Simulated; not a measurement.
Bi (puckered monolayer) at its r2SCAN geometry, in a plane-wave code. The base run uses PBE on a modest mesh; each further run changes one setting, sensibly or not. Doubtful ones may also carry a cap on iterations. All numbers are computed, and spin polarisation is off unless an edit sets a moment.

Base input:
```yaml
crystal:
  lattice:
    - [5.1182504689, 0.0, 0.0]
    - [0.0, 4.5196968759, 0.0]
    - [0.0, 0.0, 29.3597916812]
  atoms:
    - { symbol: Bi, position: [0.0480844891, 0.0, 0.373866959] }
    - { symbol: Bi, position: [0.4519155109, 0.5, 0.373866959] }
    - { symbol: Bi, position: [0.5480844891, 0.5, 0.2732765973] }
    - { symbol: Bi, position: [0.9519155109, 0.0, 0.2732765973] }
  periodic: [true, true, false]
kpoints:
  mp_grid: { grid: [4, 4, 1] }
hamiltonian:
  xc: pbe
scf:
  occupations: { method: fixed }
  n_extra_bands: 5
output:
  forces: true
  stress: true
  eigenvalues: true
```

Base results:
```
Basis set: ecut = 420 eV, 13381 PW (Γ)
Symmetry: 8 space group operations
Space group: Pmna (ITA 53)
k-points: 9 of 16
SCF converged after 7 iterations
Free energy (F): -49585.795774 eV
Fermi energy:    -3.978392 eV
--- Forces (eV/Å), atoms counted from 1 ---
  atom   1  Bi    -0.13068      0.00000      0.09086
  atom   2  Bi      0.13068      0.00000      0.09086
  atom   3  Bi    -0.13068      0.00000    -0.09086
  atom   4  Bi      0.13068      0.00000    -0.09086
--- 2D stress c σ (N/m, compression-positive) ---
        0.140454       0.000000       0.000000
        0.000000       0.940264       0.000000
        0.000000       0.000000       0.000000
  P = ½ c Tr σ = 0.5404 N/m
--- Band table (eV; the first three rows and the last of 9) ---
  k-point 0: bands = […, -7.2831, -6.6726, -6.1217, -5.2937, -4.8740, -3.9784, -3.4287, -1.5699 (-1.5699°), -1.4535 (-1.4535°), -0.9758, …]
  k-point 1: bands = […, -6.8816, -6.3097, -6.2193, -5.1232, -4.9632, -4.4879, -3.0408, -2.8309, -2.0496, -1.3827, …]
  k-point 2: bands = […, -5.9507, -5.9507, -5.4163, -5.4163, -5.2589, -5.2589, -3.1197, -3.1197, -2.7520, -2.7520, …]
  k-point 8: bands = […, -7.8641, -7.8641, -6.7868, -6.7868, -5.3522, -5.3522, -1.6695, -1.6695, 0.3601, 0.3601, …]
```
The gap over this mesh is 0.550 eV.

Command: `dft run input.yaml --threads 4 --pin off --max-ram 4608MiB --backend cpu --events-out ev --progress --plain --runs-dir out`. It took 8.9 s on 4 threads of Arm Neoverse N1, with other jobs on the host, load about 0.9 per core; peak host memory 1.1 GiB.

Problem. These lines are set or replaced. What follows?
```yaml
scf:
  max_iter: 3
```

Solution. The run did not converge. It stopped after 3 iterations; the base needs 7. Nothing that it printed is a property of the solid.
```
SCF iter   1: HF=-49585.796866 eV  Δρ=8.19e-4  dr2=1.18e-2
SCF iter   2: HF=-49585.795399 eV  Δρ=4.41e-4  dr2=2.39e-3
SCF iter   3: HF=-49585.795804 eV  Δρ=1.36e-4  dr2=3.42e-4
```
```
Error: did not converge after 3 iterations: dr2 = 3.42e-4 (threshold 1.00e-7), under the density mixer `msr1`, which `scf.mixing.algorithm: auto` chose by the deck's other keys (type `scf.mixing.algorithm: msr1` to keep it) […]
```

Problem. The input is altered as follows. How does the run end?
```yaml
scf:
  mixing: { ndim: 2 }
  max_iter: 86
```

Solution. It converges in 9 iterations against the base's 7. The result is the base's, as it should be for a key that only affects how the solution is found.

Problem. What happens with this change?
```yaml
kpoints:
  mp_grid: { grid: [3, 3, 1] }
```

Solution. The free energy moves by +16.9 meV an atom, the mean stress by -0.30 N/m and the gap on the mesh by +0.018 eV (to 0.568). The mesh is too coarse.
Lines that differ from the base's log, and the results:
```
k-points: 4 of 9
SCF converged after 6 iterations
Free energy (F): -49585.728163 eV
Fermi energy:    -4.015703 eV
--- Forces (eV/Å), atoms counted from 1 ---
  atom   1  Bi    -0.14126      0.00000      0.35345
  atom   2  Bi      0.14126      0.00000      0.35345
  atom   3  Bi    -0.14126      0.00000    -0.35345
  atom   4  Bi      0.14126      0.00000    -0.35345
--- 2D stress c σ (N/m, compression-positive) ---
       -0.551450       0.000000       0.000000
        0.000000       1.038458       0.000000
        0.000000       0.000000       0.000000
  P = ½ c Tr σ = 0.2435 N/m
--- Band table (eV) ---
  k-point 0: bands = […, -7.3183, -6.7144, -6.1577, -5.3226, -4.8967, -4.0157, -3.4480, -1.6022 (-1.6022°), -1.4849 (-1.4849°), -1.0130, …]
  k-point 1: bands = […, -6.6235, -6.2654, -5.9400, -5.1548, -4.9485, -4.8874, -3.2913, -2.8477, -2.6299, -2.0193, …]
  k-point 2: bands = […, -6.6862, -5.6087, -5.5358, -5.2105, -4.6475, -4.1545, -3.3249, -2.6381, -2.2042, -2.0059, …]
  k-point 3: bands = […, -7.7287, -6.9841, -6.4731, -5.7567, -5.6937, -4.9571, -2.4233, -1.7971, -1.2096, -0.6240, …]
```

Problem. What happens with this change?
```yaml
kpoints:
  mp_grid: { grid: [1, 1, 1] }
```

Solution. The free energy moves by +611 meV an atom, the mean stress by +4.29 N/m and the gap on the mesh by -0.034 eV (to 0.516). The mesh is too coarse.
```
k-points: 1
SCF converged after 8 iterations
Free energy (F): -49583.352244 eV
Fermi energy:    -3.913725 eV
--- Forces (eV/Å), atoms counted from 1 ---
  atom   1  Bi    -2.26091      0.00000      0.49300
  atom   2  Bi      2.26091      0.00000      0.49300
  atom   3  Bi    -2.26091      0.00000    -0.49300
  atom   4  Bi      2.26091      0.00000    -0.49300
--- 2D stress c σ (N/m, compression-positive) ---
        2.861523       0.000000       0.000000
        0.000000       6.802006       0.000000
        0.000000       0.000000       0.000000
  P = ½ c Tr σ = 4.8318 N/m
```

Problem. The input is altered as follows. How does the run end?
```yaml
scf:
  mixing: { beta: 1.0 }
  max_iter: 59
```

Solution. It converges in 7 iterations, as the base does. The result is the base's, as it should be for a key that only affects how the solution is found.

Problem. These lines are set or replaced. What follows?
```yaml
scf:
  occupations: { method: cold, width: 0.001 }
```

Solution. Energy, stress and gap stay within 1 meV an atom, 0.1 N/m and 0.005 eV of the base. The width is small against the gap, so it doesn't matter.

Spin-orbit coupling is left out; in compounds of Pb, Bi, Tl or Hg it can lower a gap by up to about 1 eV, split its edges or invert the bands.
